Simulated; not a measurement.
## CsI (rocksalt) under strain

CsI built on the rocksalt prototype, relaxed with r2SCAN in a plane-wave code. Space group Fm-3m (No. 225), cubic; conventional cell a = 7.786 Å, 59.01 Å³ an atom. Cs is surrounded by 6 I at 3.89 Å; I is surrounded by 6 Cs at 3.89 Å.

The axes x, y and z are those of this cell:
```xyz
2
Lattice="0.0000 3.8932 3.8932 3.8932 0.0000 3.8932 3.8932 3.8932 0.0000" Properties=species:S:1:pos:R:3 pbc="T T T"
Cs    0.0000    0.0000    0.0000
I     3.8932    3.8932    3.8932
```

Unstrained: With PBE the gap is 3.925 eV and direct, at Γ. With r2SCAN the gap is 4.477 eV and direct, at Γ. With HSE06 the gap is 4.886 eV and direct, at Γ. Meshes: PBE 6×6×6, r2SCAN 6×6×6, HSE06 4×4×4. Strains are changes of length per length, and xy shears are angles. After each strain the atoms were relaxed again with r2SCAN within the symmetry that the strain leaves, so tilts or polar shifts that break it weren't tested; points keep the names that they have in the unstrained zone. Note: simulated data, non-magnetic, for a generated structure that need not be the stable one.

Changes of the least gap in eV (an overlap counts as a negative gap):

| strain | volume change (%) | space group | PBE | r2SCAN | HSE06 | G0W0@PBE (mesh) | energy rise, r2SCAN (meV/atom) |
| --- | --- | --- | --- | --- | --- | --- | --- |
| epitaxial -0.5 % in the xy plane, free normal strain +0.25 % | -0.7 | I4/mmm | +0.012 | +0.013 | +0.014 | +0.01 | 0.3 |
| isotropic +0.5 % on every length | +1.5 | Fm-3m | -0.032 | -0.032 | -0.034 | -0.02 | 0.4 |
| xy shear, engineering strain (angle) +0.5 % | 0.0 | Immm | -0.003 | -0.003 | -0.003 | 0.00 | 0.0 |
| uniaxial +3.0 % along [111] | +3.0 | R-3m | -0.078 | -0.079 | -0.083 | -0.06 | 2.0 |
| uniaxial -5.0 % along z | -5.0 | I4/mmm | +0.033 | +0.028 | +0.039 | -0.02 | 14.4 |

Unstrained, G0W0@PBE with 492 empty bands, a screening cutoff of 150 eV and a 4×4×4 mesh gives 6.04 eV on its mesh; the band count follows the volume. No extrapolation in bands, cutoff or mesh was made for G0W0.

Epitaxial -0.5 % in the xy plane, free normal strain +0.25 %. HSE06: the gap goes from 4.886 to 4.900 eV (+0.014 eV); with r2SCAN the top three valence levels at Γ, degenerate before, become 2+1 from the top over 10 meV. Stress change with r2SCAN, compression positive: xx +0.13, yy +0.13, zz -0.04 GPa.

Isotropic +0.5 % on every length. HSE06: the gap goes from 4.886 to 4.852 eV (-0.034 eV). Stress change with r2SCAN, compression positive: xx -0.14, yy -0.14, zz -0.14 GPa. For HSE06, dE_g/d ln V = -2.3 eV over this step.

Xy shear, engineering strain (angle) +0.5 %. HSE06: the gap goes from 4.886 to 4.883 eV (-0.003 eV). Stress change with r2SCAN, compression positive: xx 0.00, yy 0.00, zz 0.00, xy -0.01 GPa.

Uniaxial +3.0 % along [111], other directions held. HSE06: the gap goes from 4.886 to 4.803 eV (-0.083 eV); with r2SCAN the top three valence levels at Γ, degenerate before, become 2+1 from the top over 38 meV. Stress change with r2SCAN, compression positive: xx -0.27, yy -0.27, zz -0.27, xy -0.05, xz -0.05, yz -0.05 GPa.

Uniaxial -5.0 % along z, other directions held. HSE06: the gap goes from 4.886 to 4.925 eV (+0.039 eV); with r2SCAN the top three valence levels at Γ, degenerate before, become 1+2 from the top over 100 meV. Stress change with r2SCAN, compression positive: xx +0.13, yy +0.13, zz +1.76 GPa.

Spin-orbit coupling is left out, which matters wherever the heavy atoms make up the band edges.

The meshes of the hybrids are coarse, so their gaps aren't converged to the digits shown.

The splittings at Γ are without spin-orbit coupling, which exceeds them in such compounds, regroups them and changes the shifts of the gap.

Cost: 24 timed runs behind this (inputs of 2 atoms) took 0.74 s to 6.2 min of wall time each (median 13 s), on 4 threads of Arm Neoverse V2. Of these: PBE single point (6 runs), 0.74 to 1.7 s each; r2SCAN single point (6 runs), 1.9 to 4.2 s each; HSE06 single point (6 runs), 22 to 32 s each. Launch command: `dft run input.yaml --threads 4 --pin off --max-ram 4608MiB --backend cpu --events-out ev --progress --plain --runs-dir out`. Each time covers all that its run computed. The hosts were shared, so the times are rough. The program was a development build.
